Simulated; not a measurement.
## Li started in the widest void in bixbyite In2O3, 81 atoms, charge +1 (first site at 0.612, 0.613, 0.620 in fractions of the cell)

All numbers come from an electronic-structure code (PAW, plane waves, no spin–orbit coupling) at the single k point (¼, ¼, ¼) without its symmetry partners. The atoms were relaxed with PBEsol in a fixed cell; other functionals are single points on those atoms unless said otherwise. The valence top and gap of the host come from its small cell on a dense mesh, with the band extrema sought between the mesh points, lined up by the mean potential, PBEsol gap 1.04 eV, HSE06 gap 2.59 eV. The charge correction uses an assumed dielectric constant of 9.

Cell: a = 10.161 Å, b = 10.161 Å, c = 10.161 Å, α = 90.00°, β = 90.00°, γ = 90.00°.

Nearest atoms after relaxation, from the placed atom (for vacancies from the middle of the vacant sites): O at 2.11 Å, O at 2.11 Å, O at 2.11 Å, O at 2.36 Å, O at 2.36 Å, O at 2.37 Å, In at 2.45 Å, In at 2.58 Å.

Chemical potentials μ are those of reference phases of the elements at zero temperature by the same functional (the usual solids, diamond for C, grey Sn, and the molecules H2, N2, O2, F2, Cl2, Br2 and S8).

```tsv
functional	E(defect) − E(host) − Σ nμ + q·E_VBM (eV)	monopole (eV)	alignment (eV)	formation energy at E_F = VBM (eV)	moment (μB)	wall time, shared host
PBEsol	-2.65	0.22	0.02	-2.41	0 (no spin)	12 s on NVIDIA GB300 (relaxation)
HSE06	-3.47	0.22	0.02	-3.23	0 (no spin)	38 s on NVIDIA GB300
```

Task: How does the monopole term follow by hand for this cubic cell?

Result: q²·α·e²/(4πε₀)/(2εL) with the Madelung constant α = 2.837 and e²/4πε₀ = 14.40 eV·Å: 1 × 2.837 × 14.40 / (2 × 9 × 10.161) = 0.22 eV.

HSE06 one-electron levels near the gap (the ten most localised at most), from the host's valence top, not corrected for the charge's images:

```
level (eV)  spin  filling  atoms sharing it  element of the atom with most weight
     -0.18  both     2.00              47.9                                spread
     -0.17  both     2.00              40.3                                spread
     -0.16  both     2.00              44.5                                spread
     -0.15  both     2.00              44.0                                spread
     -0.11  both     2.00              47.6                                spread
     -0.09  both     2.00              45.6                                spread
     -0.08  both     2.00              31.2                                spread
     -0.08  both     2.00              39.5                                spread
     -0.01  both     2.00              45.8                                spread
      0.00  both     2.00              45.8                                spread
```

All elements are taken at their own reference at once; growth conditions shift these energies, within the limits that competing phases set.

One k point and a cell of this size can leave errors of several tenths of an eV in such numbers.
